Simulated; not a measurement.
Input

```yaml
crystal:
  lattice:
    - [2.4630277877, 0.0, 0.0]
    - [-1.2315138939, 2.1330446344, 0.0]
    - [0.0, 0.0, 8.0175171587]
  atoms:
    - { symbol: Co, position: [0.0, 0.0, 1.0] }
    - { symbol: Co, position: [0.0, 0.0, 0.5] }
    - { symbol: Co, position: [0.3333333333, 0.6666666667, 0.25] }
    - { symbol: Co, position: [0.6666666667, 0.3333333333, 0.75] }
hamiltonian:
  xc: revpbe
  pseudopotentials:
    kind: paw
    paw:
      Co: "pseudopotentials/Co.paw"
basis:
  ecutwfc: 420
  fft_grid_basis: typed
kpoints:
  mp_grid: { grid: [19, 19, 5], shift: [0, 0, 0] }
magnetization:
  spin_polarized: false
scf:
  occupations: { method: fermi_dirac, width: 0.1 }
output:
  write_density: true
  write_potential: true
  elf: true
  volumetric_format: npy
```

and its output:

```
Engine: dft, aarch64-unknown-linux-gnu
Pseudopotentials: kind: paw
Pseudopotential: Co, paw, valence charge 17, recommended cutoff 420 eV (normal) 
Functional definition: revPBE
  parameter kappa = 1.245
  parameter beta = 0.06672455060314922
  exchange = pbe_x(kappa = kappa, mu = beta*pi^2/3)
  correlation = pbe_c(beta = beta)
Crystal: 4 atoms, lattice volume = 42.122 Å³
Basis set: ecut = 420 eV, 789 PW (Γ)
Bands: 41, of which v1, the nominal top of the filled ones, is band 34 counted from 1 (33 counted from 0)
Symmetry: 24 space group operations
Space group: P63/mmc (ITA 194), of the structure as read, at distance tolerance 3.5e-5 Å
k-points: 120 of 1805
Non-local potential: Co, projectors of the file, l = 0: 3, l = 1: 2, l = 2: 3, l = 3: 1
PAW form: soft (Blöchl's): semilocal exchange-correlation on the pseudo side does not see the compensation charge
PAW frozen core: Co, regenerated for the run's functional, and the local potential with it (the file was generated under x = pbe(κ = 0.804, μ = 0.2195149727645171), c = pbe(β = 0.06672455060314922))
PAW one-centre angular grid: Co, 590 points (default); XC on 64 Gauss nodes
Initial density: superposition of atomic densities (neutral atoms: chi_scale 0, normalization atom), corrected by the library's trained network
Initial wavefunctions: pseudopotential atomic-orbital guess
Functional: x = revpbe(κ = 1.245, μ = 0.2195149727645171), c = pbe(β = 0.06672455060314922)
SCF iter   1: F=—  HF=-20517.753923 eV  |F-HF|=—  |Δ(HF+E_count)|=         —  Δρ=1.06e-2  dr2=3.69e-2  ethr=1.77e-3  ⟨swp⟩=5.1  Hψ=14616  notcnv=0  defer=6
SCF iter   2: F=—  HF=-20517.754782 eV  |F-HF|=—  |Δ(HF+E_count)|=   8.60e-4  Δρ=4.55e-3  dr2=7.62e-3  ethr=5.43e-5  ⟨swp⟩=1.1  Hψ=6087  notcnv=0  defer=7
SCF iter   3: F=—  HF=-20517.754920 eV  |F-HF|=—  |Δ(HF+E_count)|=   1.37e-4  Δρ=1.01e-3  dr2=4.12e-4  ethr=1.12e-5  ⟨swp⟩=1.0  Hψ=4907  notcnv=0  defer=7
SCF iter   4: F=—  HF=-20517.754953 eV  |F-HF|=—  |Δ(HF+E_count)|=   3.36e-5  Δρ=2.29e-4  dr2=1.60e-5  ethr=6.06e-7  ⟨swp⟩=1.6  Hψ=5723  notcnv=0  defer=7
SCF iter   5: F=—  HF=-20517.754959 eV  |F-HF|=—  |Δ(HF+E_count)|=   5.66e-6  Δρ=9.38e-5  dr2=2.58e-6  ethr=2.35e-8  ⟨swp⟩=2.2  Hψ=8371  notcnv=0  defer=7
SCF iter   6: F=—  HF=-20517.754959 eV  |F-HF|=—  |Δ(HF+E_count)|=   1.73e-7  Δρ=4.07e-5  dr2=2.31e-7  ethr=3.79e-9  ⟨swp⟩=2.2  Hψ=7969  notcnv=0  defer=7
SCF iter   7: F=—  HF=-20517.754959 eV  |F-HF|=—  |Δ(HF+E_count)|=   6.99e-9  Δρ=2.99e-5  dr2=3.80e-7  ethr=1.47e-10  ⟨swp⟩=2.6  Hψ=9800  notcnv=0
SCF iter   8: F=-20517.754959 eV  HF=-20517.754959 eV  |F-HF|=3.41e-9  |Δ(HF+E_count)|=   1.46e-8  Δρ=6.00e-6  dr2=5.27e-9  ethr=1.47e-10  ⟨swp⟩=1.0  Hψ=10307  notcnv=0
SCF 1 converged in 8 iterations: F = -20517.754959 eV  dr2 = 5.27e-9
SCF converged after 8 iterations
Free energy (F): -20517.754959 eV
Harris-Foulkes:  -20517.754959 eV  (|F-HF|=3.41e-9)
Internal energy: -20517.427192 eV  (E = F + TS)
E sigma→0 (E₀):  -20517.591076 eV
Entropy (-TS):   -0.327766 eV (-81.942 meV/atom)
Fermi energy:    19.370606 eV
--- Per-component energies (eV) ---
  E_band       = -930.489987
  E_kinetic    = 1819.441475
  E_local      = -11151.316735  (includes V_loc(G=0)·N_el)
  E_nonlocal   = 1808.781354
  E_hartree    = 4681.764097
  E_xc         = -638.198176
  E_vxc        = -822.847736  (∫ρ·V_xc dr)
  E_paw        = -6070.630251  (= ΣΔE_a)
  E_vpaw       = -1948.072091  (= ΣTr[D̂ρ^β])
  E_aug_tail   = 0.000394  (compensation charges beyond the density's cutoff)
  E_ewald      = -10967.137534
  E_core_change = -0.131816  (= ΣΔE_core)
  E_smearing   = -0.327766  (= −TS)
  E_closure    = -0.000000  (closes the sum)
  Σ components = -20517.754959   (vs F -20517.754959, Δ=0.00e0)
--- Band table (eV; the first three rows and the last of 120) ---
  k-point 0: bands = ["-75.8307", "-75.7996", "-75.7975", "-75.7662", "-39.2106", "-39.0362", "-39.0150", "-38.8885", "-38.8885", "-38.8659", "-38.8659", "-38.8581", "-38.8581", "-38.8375", "-38.8355", "-38.8355", "10.2543", "12.5663", "12.5686", "14.5620", "17.0355", "17.0460", "17.4186", "17.4186", "17.4531", "17.4531", "17.4941", "17.7187", "17.7187", "17.7910", "17.7910", "18.5378", "18.5378", "18.9087", "18.9087", "19.1550", "19.1856", "19.1856", "19.6342", "19.6342", "26.3912"]
  k-point 1: bands = ["-75.8292", "-75.8086", "-75.7886", "-75.7678", "-39.2016", "-39.0840", "-38.9669", "-38.8872", "-38.8872", "-38.8710", "-38.8710", "-38.8530", "-38.8530", "-38.8467", "-38.8367", "-38.8367", "10.3572", "11.8065", "13.3401", "14.5194", "17.1097", "17.1178", "17.4385", "17.4385", "17.4617", "17.4755", "17.4755", "17.6862", "17.6862", "17.7551", "17.7551", "18.5786", "18.5786", "18.8170", "18.8690", "18.8690", "19.2452", "19.2452", "19.5997", "19.5997", "26.9474"]
  k-point 2: bands = ["-75.8246", "-75.8175", "-75.7795", "-75.7724", "-39.1756", "-39.1350", "-38.9151", "-38.8836", "-38.8836", "-38.8779", "-38.8779", "-38.8736", "-38.8461", "-38.8461", "-38.8404", "-38.8404", "10.6616", "11.1540", "13.9740", "14.3546", "17.2439", "17.3714", "17.4527", "17.4907", "17.4907", "17.5213", "17.5213", "17.6300", "17.6300", "17.6735", "17.6735", "18.0969", "18.6742", "18.6742", "18.7808", "18.7808", "19.3725", "19.3725", "19.5044", "19.5044", "28.3560"]
  k-point 119: bands = ["-75.7539", "-75.7536", "-75.7503", "-75.7499", "-39.1244", "-39.1173", "-39.1152", "-39.0993", "-39.0604", "-39.0509", "-39.0374", "-39.0263", "-38.9572", "-38.9367", "-38.9220", "-38.9210", "15.7529", "15.7578", "15.9140", "15.9207", "16.0936", "16.1237", "16.1361", "16.1999", "17.0373", "17.0698", "17.1254", "17.1471", "18.2582", "18.2754", "18.7874", "18.8197", "19.4208", "19.4938", "19.6331", "19.6351", "24.1383", "24.3920", "25.6542", "25.6672", "26.1191"]
```

The run behind this (4 atoms in its input) took 10 s (wall time) on 2 threads (processor not recorded). The program was a development build.
